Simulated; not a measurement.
This run works on a generated trial structure, not on a known crystal.

Input and command of a plane-wave DFT calculation:

```yaml
crystal:
  lattice:
    - [4.02271434, 0.0, 0.0]
    - [0.0, 4.02271434, 0.0]
    - [0.0, 0.0, 9.30888778]
  atoms:
    - { symbol: Sb, position: [0.0, 0.0, 0.5] }
    - { symbol: S, position: [0.0, 0.0, 0.33539999] }
    - { symbol: S, position: [0.0, 0.0, 0.66460001] }
    - { symbol: S, position: [0.5, 0.5, 0.0] }
    - { symbol: Au, position: [0.5, 0.5, 0.27779999] }
    - { symbol: Au, position: [0.5, 0.5, 0.72220001] }
    - { symbol: Au, position: [0.0, 0.0, 0.0] }
basis:
  ecutwfc: 420
kpoints:
  mp_grid: { grid: [3, 3, 2] }
hamiltonian:
  xc: pbe
scf:
  occupations: { method: gaussian, width: 0.15 }
  lower_state_search: "off"
output:
  forces: true
  stress: true
  eigenvalues: true
relax:
  adjacent_minimum: "off"
  f_tol: 0.08
  max_steps: 16
  cell: { stress_tol: 0.8 }
```

```bash
dft run input.yaml --threads 1 --pin off --max-ram 2560MiB --backend cpu --events-out ev --progress --plain --runs-dir out
```

Processor: Arm Neoverse V1, 1 thread, on a host shared with other jobs.

**Question.** Estimate time, memory and problem size.

**Answer.** About 63 s, peak memory 0.42 GiB. It solves 54 bands at 6 k points (after reduction by symmetry) with about 3145 plane waves (on the last cell), in 135 SCF iterations over 16 ionic steps.
